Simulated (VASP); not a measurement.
# PbTe: refit of a machine-learned force field

PbTe, Pnma (no. 62), 16 atoms in the cell. PBE, machine-learned force field (refit); PAW potentials Pb, Te (PBE set).

Atoms in the training cell: 16; Temperature the field is meant for (K): 300.

## Input

INCAR.step1:
```
  ML_LMLFF = True
  ML_MODE = refit
  LWAVE = False
  LCHARG = False
  ML_WTOTEN = 0.1
  ML_SION1 = 0.7
  ML_AFILT2 = 5E-4
  ML_EPS_LOW = 1E-13
  ML_MRB2 = 12
```

INCAR.step2:
```
  ML_LMLFF = True
  ML_MODE = run
  LWAVE = False
  LCHARG = False
  IBRION = 11
  ISIF = 2
  NSW = 14
  ISYM = 0
  ML_IERR = 1
  ML_OUTPUT_MODE = 1
```

INCAR.step3:
```
  ML_LMLFF = True
  ML_MODE = run
  LWAVE = False
  LCHARG = False
  IBRION = 0
  NSW = 300
  POTIM = 3
  TEBEG = 300
  TEEND = 300
  ISYM = 0
  MDALGO = 3
  LANGEVIN_GAMMA = 10 10
  ISIF = 2
  RANDOM_SEED = 112639 0 0
  ML_OUTBLOCK = 10
  NBLOCK = 300
  ML_IERR = 50
```

KPOINTS:
```
k-points
0
Gamma
  1 1 1
```

POSCAR.step1:
```
TePb
1.0
    7.9717385000      0.0000000000      0.0000000000
    0.0000000000      9.1411657800      0.0000000000
    0.0000000000      0.0000000000      7.9149684600
Pb Te
8 8
Direct
    0.9984680700      0.1250000000      0.2512549200
    0.9984680700      0.6250000000      0.2512549200
    0.4984680700      0.1250000000      0.2487450800
    0.4984680700      0.6250000000      0.2487450800
    0.5015319300      0.3750000000      0.7512549200
    0.5015319300      0.8750000000      0.7512549200
    0.0015319300      0.3750000000      0.7487450800
    0.0015319300      0.8750000000      0.7487450800
    0.7510934300      0.1250000000      0.9166170000
    0.7510934300      0.6250000000      0.9166170000
    0.2510934300      0.1250000000      0.5833830000
    0.2510934300      0.6250000000      0.5833830000
    0.7489065700      0.3750000000      0.4166170000
    0.7489065700      0.8750000000      0.4166170000
    0.2489065700      0.3750000000      0.0833830000
    0.2489065700      0.8750000000      0.0833830000
```

POSCAR.step2:
```
TePb
1.0
    8.026235000000      0.000000000000      0.000000000000
    0.000000000000      9.203656000000      0.000000000000
    0.000000000000      0.000000000000      7.969077000000
Pb Te
8 8
Direct
    0.987057000000      0.143099340000      0.263400760000
    0.963785750000      0.626076230000      0.248178440000
    0.487090400000      0.100509020000      0.228214430000
    0.485021070000      0.611351210000      0.241301670000
    0.525943700000      0.376753470000      0.761614650000
    0.506544430000      0.877126160000      0.735064830000
    0.019986420000      0.375585730000      0.734772380000
    0.015972950000      0.868435880000      0.746888950000
    0.749239590000      0.112648020000      0.888860010000
    0.744852500000      0.621080570000      0.909317940000
    0.240541090000      0.113196830000      0.581999120000
    0.242290350000      0.630082670000      0.580685160000
    0.717796530000      0.347686370000      0.406815890000
    0.732072910000      0.863541330000      0.427260540000
    0.239343420000      0.361891240000      0.050640490000
    0.249884420000      0.862256270000      0.065172650000
```

POSCAR.step3:
```
TePb
1.0
   24.078704329655      0.000000000000      0.000000000000
    0.000000000000     27.610969432198      0.000000000000
    0.000000000000      0.000000000000     15.938153292149
Pb Te
144 144
Direct
    0.332820000000      0.041670000000      0.125630000000
    0.332820000000      0.041670000000      0.625630000000
    0.332820000000      0.375000000000      0.125630000000
    0.332820000000      0.375000000000      0.625630000000
    0.332820000000      0.708330000000      0.125630000000
    0.332820000000      0.708330000000      0.625630000000
    0.666160000000      0.041670000000      0.125630000000
    0.666160000000      0.041670000000      0.625630000000
    0.666160000000      0.375000000000      0.125630000000
    0.666160000000      0.375000000000      0.625630000000
    0.666160000000      0.708330000000      0.125630000000
    0.666160000000      0.708330000000      0.625630000000
    0.999490000000      0.041670000000      0.125630000000
    0.999490000000      0.041670000000      0.625630000000
    0.999490000000      0.375000000000      0.125630000000
    0.999490000000      0.375000000000      0.625630000000
    0.999490000000      0.708330000000      0.125630000000
    0.999490000000      0.708330000000      0.625630000000
    0.332820000000      0.208330000000      0.125630000000
    0.332820000000      0.208330000000      0.625630000000
    0.332820000000      0.541670000000      0.125630000000
    0.332820000000      0.541670000000      0.625630000000
    0.332820000000      0.875000000000      0.125630000000
    0.332820000000      0.875000000000      0.625630000000
    0.666160000000      0.208330000000      0.125630000000
    0.666160000000      0.208330000000      0.625630000000
    0.666160000000      0.541670000000      0.125630000000
    0.666160000000      0.541670000000      0.625630000000
    0.666160000000      0.875000000000      0.125630000000
    0.666160000000      0.875000000000      0.625630000000
    0.999490000000      0.208330000000      0.125630000000
    0.999490000000      0.208330000000      0.625630000000
    0.999490000000      0.541670000000      0.125630000000
    0.999490000000      0.541670000000      0.625630000000
    0.999490000000      0.875000000000      0.125630000000
    0.999490000000      0.875000000000      0.625630000000
    0.166160000000      0.041670000000      0.124370000000
    0.166160000000      0.041670000000      0.624370000000
    0.166160000000      0.375000000000      0.124370000000
    0.166160000000      0.375000000000      0.624370000000
    0.166160000000      0.708330000000      0.124370000000
    0.166160000000      0.708330000000      0.624370000000
    0.499490000000      0.041670000000      0.124370000000
    0.499490000000      0.041670000000      0.624370000000
    0.499490000000      0.375000000000      0.124370000000
    0.499490000000      0.375000000000      0.624370000000
    0.499490000000      0.708330000000      0.124370000000
    0.499490000000      0.708330000000      0.624370000000
    0.832820000000      0.041670000000      0.124370000000
    0.832820000000      0.041670000000      0.624370000000
    0.832820000000      0.375000000000      0.124370000000
    0.832820000000      0.375000000000      0.624370000000
    0.832820000000      0.708330000000      0.124370000000
    0.832820000000      0.708330000000      0.624370000000
    0.166160000000      0.208330000000      0.124370000000
    0.166160000000      0.208330000000      0.624370000000
    0.166160000000      0.541670000000      0.124370000000
    0.166160000000      0.541670000000      0.624370000000
    0.166160000000      0.875000000000      0.124370000000
    0.166160000000      0.875000000000      0.624370000000
    0.499490000000      0.208330000000      0.124370000000
[... 180 lines left out ...]
    0.582970000000      0.291670000000      0.708310000000
    0.582970000000      0.625000000000      0.208310000000
    0.582970000000      0.625000000000      0.708310000000
    0.582970000000      0.958330000000      0.208310000000
    0.582970000000      0.958330000000      0.708310000000
    0.916300000000      0.291670000000      0.208310000000
    0.916300000000      0.291670000000      0.708310000000
    0.916300000000      0.625000000000      0.208310000000
    0.916300000000      0.625000000000      0.708310000000
    0.916300000000      0.958330000000      0.208310000000
    0.916300000000      0.958330000000      0.708310000000
    0.082970000000      0.125000000000      0.041690000000
    0.082970000000      0.125000000000      0.541690000000
    0.082970000000      0.458330000000      0.041690000000
    0.082970000000      0.458330000000      0.541690000000
    0.082970000000      0.791670000000      0.041690000000
    0.082970000000      0.791670000000      0.541690000000
    0.416300000000      0.125000000000      0.041690000000
    0.416300000000      0.125000000000      0.541690000000
    0.416300000000      0.458330000000      0.041690000000
    0.416300000000      0.458330000000      0.541690000000
    0.416300000000      0.791670000000      0.041690000000
    0.416300000000      0.791670000000      0.541690000000
    0.749640000000      0.125000000000      0.041690000000
    0.749640000000      0.125000000000      0.541690000000
    0.749640000000      0.458330000000      0.041690000000
    0.749640000000      0.458330000000      0.541690000000
    0.749640000000      0.791670000000      0.041690000000
    0.749640000000      0.791670000000      0.541690000000
    0.082970000000      0.291670000000      0.041690000000
    0.082970000000      0.291670000000      0.541690000000
    0.082970000000      0.625000000000      0.041690000000
    0.082970000000      0.625000000000      0.541690000000
    0.082970000000      0.958330000000      0.041690000000
    0.082970000000      0.958330000000      0.541690000000
    0.416300000000      0.291670000000      0.041690000000
    0.416300000000      0.291670000000      0.541690000000
    0.416300000000      0.625000000000      0.041690000000
    0.416300000000      0.625000000000      0.541690000000
    0.416300000000      0.958330000000      0.041690000000
    0.416300000000      0.958330000000      0.541690000000
    0.749640000000      0.291670000000      0.041690000000
    0.749640000000      0.291670000000      0.541690000000
    0.749640000000      0.625000000000      0.041690000000
    0.749640000000      0.625000000000      0.541690000000
    0.749640000000      0.958330000000      0.041690000000
    0.749640000000      0.958330000000      0.541690000000
```

POSCAR.test.step2:
```
  1.004242140000    0.078378350000    0.244474440000
  0.979117710000    0.594496820000    0.233170430000
  0.519072960000    0.105251220000    0.244492300000
  0.473519950000    0.592779060000    0.258606280000
  0.505885590000    0.373037700000    0.769514680000
  0.503873090000    0.854731850000    0.737444860000
  0.011533180000    0.348019020000    0.713220120000
  0.014570220000    0.849767510000    0.739419370000
  0.757058110000    0.106700050000    0.921745980000
  0.774038400000    0.612476380000    0.910681160000
  0.289180440000    0.106084950000    0.592333700000
  0.256709090000    0.604630830000    0.580178320000
  0.767340720000    0.359857530000    0.421915060000
  0.754486820000    0.839885210000    0.436779300000
  0.265680300000    0.335521550000    0.071156790000
  0.264888500000    0.852327780000    0.084711710000

  0.997860860000    0.078423900000    0.252964050000
  1.002600820000    0.598340740000    0.243690140000
  0.495735560000    0.081920390000    0.224575850000
  0.506233540000    0.611252940000    0.243646110000
  0.523273620000    0.321597110000    0.696022880000
  0.523785590000    0.822816530000    0.751724500000
  0.017106860000    0.337364510000    0.732545510000
  0.000599220000    0.849865510000    0.735956850000
  0.737580060000    0.078758410000    0.891117410000
  0.747331500000    0.568461020000    0.893920890000
  0.248563430000    0.072169450000    0.565055120000
  0.248128720000    0.595875300000    0.567078350000
  0.745327040000    0.328523110000    0.377529680000
  0.760227790000    0.857007810000    0.418100320000
  0.268213650000    0.362318030000    0.077133860000
  0.246905890000    0.834309260000    0.070298530000

  1.022112660000    0.103642900000    0.239370610000
  1.011236490000    0.589954720000    0.255361850000
  0.502212710000    0.113884790000    0.199042490000
  0.523143440000    0.608166340000    0.209192120000
  0.538552790000    0.330394320000    0.704197610000
  0.519428860000    0.834258640000    0.763565090000
  0.070032150000    0.329245240000    0.701962710000
  0.016159030000    0.845979540000    0.700769960000
  0.772971580000    0.080428590000    0.878464080000
  0.762002250000    0.571331560000    0.884608040000
  0.280013860000    0.063853760000    0.543421510000
  0.275754890000    0.596367230000    0.568451680000
  0.739158030000    0.336760530000    0.400849450000
  0.749286020000    0.847780470000    0.377480020000
  0.247380070000    0.340697940000    0.049535650000
  0.242633390000    0.826443800000    0.036084940000

  0.986945700000    0.094787850000    0.217798680000
  0.982974940000    0.604706700000    0.225573850000
  0.476592770000    0.104475490000    0.212827650000
  0.506668070000    0.595446270000    0.198026550000
  0.504320520000    0.330716230000    0.753903600000
  0.509661690000    0.844498070000    0.705258500000
 -0.000646330000    0.339103800000    0.698814130000
  0.027658580000    0.861901170000    0.711044600000
  0.753456390000    0.077406130000    0.869576020000
  0.746879080000    0.565805020000    0.871844200000
  0.245615360000    0.084726810000    0.527734410000
  0.246356970000    0.578073910000    0.521186300000
  0.759732430000    0.326433710000    0.390647780000
  0.733103010000    0.845491740000    0.360582970000
  0.240549940000    0.331873660000    0.054844440000
  0.247700830000    0.860526440000    0.040794210000

  0.977385140000    0.093003990000    0.233994640000
  0.970658650000    0.594950390000    0.212902260000
  0.487178790000    0.106710590000    0.213811570000
  0.475104990000    0.623090460000    0.194708620000
  0.480987180000    0.331385560000    0.702796430000
  0.541045420000    0.837046870000    0.708763130000
 -0.029411980000    0.367210450000    0.724335130000
  0.035748890000    0.839839320000    0.725347480000
  0.737864020000    0.102308490000    0.880929210000
  0.749279150000    0.609490340000    0.901176770000
  0.239487150000    0.092561790000    0.557569850000
  0.254019580000    0.593192400000    0.565330040000
  0.750104100000    0.364121470000    0.387407010000
  0.758477780000    0.846101130000    0.397853910000
  0.247343130000    0.365801120000    0.074128990000
  0.241293100000    0.849607990000    0.051013860000

  1.018446830000    0.128782860000    0.204382510000
  0.968083790000    0.641256050000    0.221078820000
  0.478446740000    0.108510970000    0.195800270000
  0.466138610000    0.619856000000    0.196122040000
  0.502711350000    0.356805740000    0.702706290000
  0.496894370000    0.859217570000    0.712060360000
 -0.020796540000    0.372227510000    0.691560720000
 -0.008926310000    0.868825000000    0.710449960000
  0.744629330000    0.109557060000    0.881263330000
  0.727273580000    0.608041860000    0.873628280000
  0.243094980000    0.116226860000    0.560833290000
  0.248695350000    0.613585480000    0.565170510000
  0.776918980000    0.365904400000    0.376374620000
  0.737151540000    0.871527760000    0.391122950000
  0.266533590000    0.365087690000    0.048607850000
  0.252245000000    0.878190170000    0.017230110000

  1.022760000000    0.118370180000    0.225954740000
  0.973390350000    0.620211270000    0.236536630000
  0.478404260000    0.126069460000    0.187131310000
  0.494917780000    0.618496990000    0.194365080000
  0.513573800000    0.332804230000    0.688408110000
  0.502034350000    0.864600630000    0.733404330000
  0.014535890000    0.384759390000    0.723379040000
 -0.023688000000    0.876712380000    0.720872410000
  0.736142500000    0.104582840000    0.878068260000
  0.742477860000    0.592946190000    0.869070550000
  0.239484460000    0.108483550000    0.576849480000
  0.247620310000    0.606457170000    0.548367020000
  0.708518550000    0.363480080000    0.353769580000
  0.771684480000    0.873591480000    0.384485280000
  0.246338140000    0.366794160000    0.051366000000
  0.232239670000    0.866178640000    0.052437000000

  1.013367490000    0.103756460000    0.180581820000
 [... further structures ...]
```

Commands (each step's output is kept before the next begins):
```
cat potpaw_PBE.64/Pb/POTCAR potpaw_PBE.64/Te/POTCAR > POTCAR
cp ../ML_AB.train ML_AB
cp INCAR.step1 INCAR
cp POSCAR.step1 POSCAR
mpirun -np 4 vasp_gam > vasp.out
cp ML_FFN ML_FF
# POSCAR.test: 13 further structures after the one in POSCAR, taken evenly from XDATCAR of a force-field run
cp INCAR.step2 INCAR
cp POSCAR.step2 POSCAR
mpirun -np 4 vasp_gam < POSCAR.test > vasp.out
cp INCAR.step3 INCAR
cp POSCAR.step3 POSCAR
mpirun -np 4 vasp_gam > vasp.out
```

## Result

- Force error on fresh DFT frames (meV/Å): 24.2
- Energy error on fresh frames (meV/atom): 0.64
- Stress error on fresh frames (kbar): 0.52
- Force error on the frames not used to choose settings (meV/Å): 27.9
- Force error on the training data (meV/Å): 19.4
- Energy error on the training data (meV/atom): 0.692
- Training structures: 214
- Local reference configurations: 391
- Time for an MD step (ms): 8.9
- Atoms in that MD run: 288
- Largest spilling factor: 0.0000

The last step only times the field: an MD step of 288 atoms takes 8.9 ms.

No INCAR names the functional, since the energies and forces come from ML_AB, computed with PBE.

The forces of the test frames spread by 255 meV/Å, so the field's error is 9.5 % of them.

ML_LOGFILE:
```
ML_LOGFILE 0.2.5

* MEMORY INFORMATION ********************

Estimated memory consumption for ML force field generation (MB):

Persistent allocations for force field  :     53.4
|
|-- CMAT for basis  :      0.4
|-- SINV for basis  :      0.4
|-- FMAT for basis  :      0.0
|-- DESC for basis  :      2.2
|-- DESC product matrix  :      0.2

Persistent allocations for ab initio data     :      1.4
|
|-- Ab initio data  :      0.0
|-- Ab initio data (new)  :      1.4

Temporary allocations for sparsification  :      0.0
|
|-- SVD matrices  :      0.0

Other temporary allocations  :     14.3
|
|-- Descriptors  :      0.0
|-- Regression  :      0.0
|-- Prediction  :     14.3

Total memory consumption  :     69.2

********************

* MACHINE LEARNING SETTINGS ********************

General settings
------------------------------------------------------------
Machine learning operation mode in strings (supertag)  :           run (I) ML_MODE
Machine learning operation mode  :             2     ML_ISTART
Machine learning force field type  :        kernel     ML_TYPE
Controls the verbosity of the output at each MD step when machine learning is used  :             0     ML_OUTPUT_MODE
[... 203 lines left out ...]

Program part                                         system clock (sec)       cpu time (sec)
---------------------------------------------------|--------------------|-------------------
Setup (file I/O, parameters,...)                   |              0.137 |              0.128
Descriptor and design matrix                       |              0.000 |              0.000
Sparsification of configurations                   |              0.003 |              0.003
Regression                                         |              0.000 |              0.000
Prediction                                         |              2.676 |              2.366
---------------------------------------------------|--------------------|-------------------
TOTAL                                              |              2.816 |              2.497

********************
```

ML_LOGFILE.step1:
```
ML_LOGFILE 0.2.5

* MEMORY INFORMATION ********************

Estimated memory consumption for ML force field generation (MB):

Persistent allocations for force field  :     79.7
|
|-- CMAT for basis  :      1.2
|-- SINV for basis  :      0.5
|-- FMAT for basis  :     24.2
|-- DESC for basis  :      2.4
|-- DESC product matrix  :      0.3

Persistent allocations for ab initio data     :      0.3
|
|-- Ab initio data  :      0.3
|-- Ab initio data (new)  :      0.0

Temporary allocations for sparsification  :      6.2
|
|-- SVD matrices  :      6.2

Other temporary allocations  :      3.7
|
|-- Descriptors  :      1.3
|-- Regression  :      1.1
|-- Prediction  :      1.4

Total memory consumption  :     90.0

********************

* MACHINE LEARNING SETTINGS ********************

General settings
------------------------------------------------------------
Machine learning operation mode in strings (supertag)  :         refit (I) ML_MODE
Machine learning operation mode  :             4     ML_ISTART
Machine learning force field type  :        kernel     ML_TYPE
Controls the verbosity of the output at each MD step when machine learning is used  :             1     ML_OUTPUT_MODE
[... 186 lines left out ...]

Program part                                         system clock (sec)       cpu time (sec)
---------------------------------------------------|--------------------|-------------------
Setup (file I/O, parameters,...)                   |              0.100 |              0.090
Descriptor and design matrix                       |              0.007 |              0.007
Sparsification of configurations                   |              0.029 |              0.029
Regression                                         |              0.490 |              0.441
Prediction                                         |              0.995 |              0.897
---------------------------------------------------|--------------------|-------------------
TOTAL                                              |              1.621 |              1.464

********************
```

ML_LOGFILE.step2:
```
ML_LOGFILE 0.2.5

* MEMORY INFORMATION ********************

Estimated memory consumption for ML force field generation (MB):

Persistent allocations for force field  :     53.2
|
|-- CMAT for basis  :      0.4
|-- SINV for basis  :      0.4
|-- FMAT for basis  :      0.0
|-- DESC for basis  :      2.2
|-- DESC product matrix  :      0.2

Persistent allocations for ab initio data     :      0.1
|
|-- Ab initio data  :      0.0
|-- Ab initio data (new)  :      0.1

Temporary allocations for sparsification  :      0.0
|
|-- SVD matrices  :      0.0

Other temporary allocations  :      1.8
|
|-- Descriptors  :      0.0
|-- Regression  :      0.0
|-- Prediction  :      1.8

Total memory consumption  :     55.1

********************

* MACHINE LEARNING SETTINGS ********************

General settings
------------------------------------------------------------
Machine learning operation mode in strings (supertag)  :           run (I) ML_MODE
Machine learning operation mode  :             2     ML_ISTART
Machine learning force field type  :        kernel     ML_TYPE
Controls the verbosity of the output at each MD step when machine learning is used  :             1 (I) ML_OUTPUT_MODE
[... 203 lines left out ...]

Program part                                         system clock (sec)       cpu time (sec)
---------------------------------------------------|--------------------|-------------------
Setup (file I/O, parameters,...)                   |              0.126 |              0.122
Descriptor and design matrix                       |              0.000 |              0.000
Sparsification of configurations                   |              0.003 |              0.003
Regression                                         |              0.000 |              0.000
Prediction                                         |              0.009 |              0.010
---------------------------------------------------|--------------------|-------------------
TOTAL                                              |              0.138 |              0.134

********************
```

Limits: this is another structure than the stable one of the compound; the settings are judged on half of the 14 test frames, all at one temperature; the other half is kept to check the outcome.

VASP 6.6.1 took 9.2 s on 4 cores (AMD EPYC 9R45 (Zen 5)), a shared host.
